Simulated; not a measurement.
HfZr₂Ti₃Sn₁₀: short dynamics, then relaxation

A packing of 16 atoms, thrown in at random and pushed apart as soft spheres with like charges further apart (1 Hf, 10 Sn, 3 Ti, 2 Zr) went through Langevin stages in a fixed cell of 25.60 Å³/atom, at one k point, without spin and with a Fermi–Dirac width of kT (0.05 eV at least). These are results of DFT PBE, scalar-relativistic, plane waves, PAW, not measurements.

| thermostat (K) | duration (fs) | friction (1/fs) | cutoff (eV) | mean T (K) | mean P (GPa) | mean square displacement (Å²) |
| --- | --- | --- | --- | --- | --- | --- |
| 1600 | 72 | 0.030 | 320 | 1368 | 0.1 | 0.09 |
| 1600 | 333 | 0.030 | 420 | 1711 | 1.2 | 0.25 |
| 1150 | 219 | 0.030 | 420 | 1101 | 0.3 | 0.29 |
| 640 | 243 | 0.030 | 420 | 706 | -0.4 | 0.18 |
| 300 | 303 | 0.030 | 420 | 308 | -2.2 | 0.14 |

Means run over the second half of a stage; pressure includes the kinetic part; displacements count from the stage's start, the atoms' common shift taken off. In so short a run the atoms moved about a bond length or less in the hot stages, so this is an annealed packing, not a quenched equilibrium liquid.

Cell and atoms were then relaxed on coarser meshes and computed once more: Settings: cutoff 420 eV, Γ-centred mesh 3×4×4 on the computed 16-atom cell, Gaussian smearing of 0.10 eV; no spin polarisation.

Question: What structure is left?

Answer: One draw of many: 23.11 Å³/atom with no gap on the mesh, 0.14 eV/atom below the elements' standard states (static lattices, no corrections for gases) (a random packing after short dynamics, relaxed).

Counting as bonded all pairs within 1.3 times the summed covalent radii:

```tsv
atom → neighbour	mean count	mean length (Å)	spread (Å)
Hf → Sn	9.00	3.17	0.18
Hf → Ti	1.00	3.19	0.00
Hf → Zr	3.00	3.81	0.45
Sn → Hf	0.90	3.17	0.18
Sn → Sn	5.20	3.22	0.21
Sn → Ti	2.40	3.06	0.24
Sn → Zr	1.60	3.15	0.20
Ti → Hf	0.33	3.19	0.00
Ti → Sn	8.00	3.06	0.24
Ti → Ti	2.00	3.17	0.21
Ti → Zr	1.33	3.23	0.10
Zr → Hf	1.50	3.81	0.45
Zr → Sn	8.00	3.15	0.20
Zr → Ti	2.00	3.23	0.10
Zr → Zr	1.00	3.52	0.00
```

Angles between all pairs of such bonds at an atom (mean ± spread): 96 ± 35° at Hf, 97 ± 34° at Sn, 97 ± 34° at Ti, 96 ± 34° at Zr.

```yaml
crystal:
  lattice:
    - [8.18573, 0.22368, -0.15632]
    - [0.14284, 5.91277, 0.17615]
    - [-0.11697, 0.13823, 7.65002]
  atoms:
    - { symbol: Sn, position: [0.51329, 0.28723, 0.63384] }
    - { symbol: Sn, position: [0.29031, 0.54528, 0.38740] }
    - { symbol: Sn, position: [0.70974, 0.80343, 0.39633] }
    - { symbol: Sn, position: [0.42419, 0.54779, 0.98672] }
    - { symbol: Sn, position: [0.84907, 0.99189, 0.73661] }
    - { symbol: Sn, position: [0.71807, 0.34959, 0.22406] }
    - { symbol: Sn, position: [0.37450, 0.02345, 0.29971] }
    - { symbol: Sn, position: [0.97001, 0.80288, 0.10386] }
    - { symbol: Sn, position: [0.22050, 0.08309, 0.81283] }
    - { symbol: Sn, position: [0.96237, 0.39244, 0.51034] }
    - { symbol: Ti, position: [0.06682, 0.92542, 0.45480] }
    - { symbol: Ti, position: [0.12989, 0.60803, 0.77246] }
    - { symbol: Ti, position: [0.44861, 0.78571, 0.65090] }
    - { symbol: Zr, position: [0.10172, 0.30838, 0.12308] }
    - { symbol: Zr, position: [0.76913, 0.51320, 0.84577] }
    - { symbol: Hf, position: [0.59098, 0.01932, 0.98740] }
```

The final mesh leaves forces up to 0.35 eV/Å and stresses up to 1.3 GPa: the relaxation ran on a coarser mesh, so the cell's shape, its bonds and its energy belong partly to that mesh.

The relaxation stopped before its thresholds.

The k mesh is coarse. Spin-orbit coupling is left out, which matters for the bands of heavy elements. Spin polarisation was left out, and a magnetic state may lie lower.

Cost: 6 runs of about 74 core-minutes in all (earlier runs that led there not counted), on Arm Neoverse V1 (shared hosts).